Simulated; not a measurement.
Here is an unrelaxed guess for TmHgCl.

```
Tm Hg Cl
1.0
     4.30641    0.00000    0.00000
     0.00000    4.30641    0.00000
     0.00000    0.00000    7.86567
Tm Hg Cl
2 2 2
Direct
  0.00000 0.50000 0.75910
  0.50000 0.00000 0.24090
  0.00000 0.50000 0.36193
  0.50000 0.00000 0.63807
  0.00000 0.00000 0.00000
  0.50000 0.50000 0.00000
```

The calculation used an electronic-structure code, DFT PBE, scalar-relativistic, plane waves, PAW, and for the lanthanide a 4f-in-core norm-conserving potential. Cutoff 690 eV; k points 4×4×2 on the computed 6-atom cell (Γ-centred); Gaussian smearing, width 0.10 eV; no spin polarisation.

The zero of energy is the elements' standard structures at the same level (Cl₂ as a molecule); no fitted shifts are applied. The references include crystalline Hg.

Q: Estimate its pressure, forces and energy as it stands.

A: The pressure is -1.1 GPa (the mean over three directions, positive in compression), the largest force is 0.59 eV/Å, and the energy is −0.98 eV/atom against the elements. The shortest distance is 2.87 Å.

Q: How much does it gain on relaxing, and where does it end?

A: Relaxing gains under 0.1 eV/atom (the start's value is from the coarse mesh, so the gain is rough) in 9 ionic steps and ends at −1.00 eV/atom on the finer mesh. The symmetry stays P4/nmm (No. 129). The volume per atom shrinks by 2.8 %, from 24.3 to 23.6 Å³. The shortest distance goes from 2.87 Å (Tm–Cl) to 2.79 Å (Tm–Cl). Conventional cell: a = 4.160 Å, c = 8.196 Å. Tm has 4 Cl at 2.79 Å, 5 Hg at 3.15–3.22 Å and 4 Tm at 4.16 Å; Hg is surrounded by 5 Tm at 3.15–3.22 Å and 4 Hg at 3.47 Å; Cl is surrounded by 4 Tm at 2.79 Å and 4 Cl at 2.94 Å.

The last run used a 10×10×6 mesh (in the run's order of axes) for its 6-atom cell and Gaussian smearing of 0.10 eV. These runs have no spin–orbit coupling, which can matter for Hg. The relaxation can't lower the symmetry of the start. Symmetry constrained the relaxation, so the result can be a saddle point.

The lanthanide is trivalent by construction, without f bands, f moments or other valences. The reference runs of the other elements, and any phases without the lanthanide, used 420 eV, which shifts energies against them by under 10 meV/atom. The lanthanide's reference is the lowest of its hcp, dhcp and fcc cells.

Wall time of the runs with 6 atoms in the input, where recorded: PBE single point, 21 s; PBE cell relaxation (2 runs), 1.8 to 8.5 min each. They ran on one thread of Intel Xeon at 2.5 GHz (Skylake/Cascade Lake). Launch command: `dft run input.yaml --threads 1 --pin off --max-ram 2560MiB --backend cpu --events-out ev --progress --plain --runs-dir out`. Each time covers all that its run computed. The hosts were shared with other jobs. The program was a development build.
